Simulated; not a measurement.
SnS:

```xyz
2
Lattice="1.8543 -2.6503 0.0000 1.8543 2.6503 0.0000 0.0000 0.0000 5.1942" Properties=species:S:1:pos:R:3 pbc="T T T"
Sn    0.0000    0.0000    0.0000
S     1.8543    0.0000    2.5971
```

The cell was built by a generator and needn't be a form met in nature.

```yaml
Program: an electronic-structure code
Task: relaxation of cell and atoms
Functional: HF
Potentials_or_basis: built-in PAW
Cutoff: "420 eV (not typed: the program's choice for these potentials)"
k_mesh: 5 × 5 × 3
Occupations: fermi-dirac, width 0.05 eV
Spin: no spin polarisation
```

At the start: volume 25.53 Å³/atom.

Question: How do energy, volume and symmetry change on relaxing?

Answer: It ends after 9 steps and the volume is 24.45 Å³/atom (-4.2 %); space group Cmmm (No. 65, to 0.05 Å).

The path:
```
step  energy change (eV)  largest force (eV/Å)  volume (Å³)
   1              0.0000                0.0000        51.05
   2             -0.1422                0.0000        49.18
   3             -0.1642                0.0000        48.29
   4             -0.1650                0.0000        48.78
   5             -0.1650                0.0000        48.89
   6             -0.1650                0.0000        48.90
   7             -0.1640                0.0000        48.90
   8             -0.1640                0.0000        48.90
   9             -0.1640                0.0000        48.90
```

Final structure:
```yaml
crystal:
  lattice:
    - [1.85540, -2.75073, 0.00000]
    - [1.85540, 2.75073, 0.00000]
    - [0.00000, 0.00000, 4.79077]
  atoms:
    - { symbol: Sn, position: [0.00000, 0.00000, 0.00000] }
    - { symbol: S, position: [0.50000, 0.50000, 0.50000] }
```

Caveat: the k mesh is coarse (spacing up to 0.41 Å⁻¹), so the values aren't converged, least of all with exact exchange; the plane-wave basis is chosen anew once the cell has moved, so the energies of steps on either side of that aren't comparable; the PAW data sets come from PBE, with cores solved anew for the run's functional, which leaves a small shift of forces and pressure.

Timing: the HF cell relaxation behind this (2 atoms in its input) needed 2.4 min (wall time) on one NVIDIA H100 GPU, with 2 threads of AMD EPYC 7R13 (Zen 3). The host was shared, so the time is rough. The program was a development build.
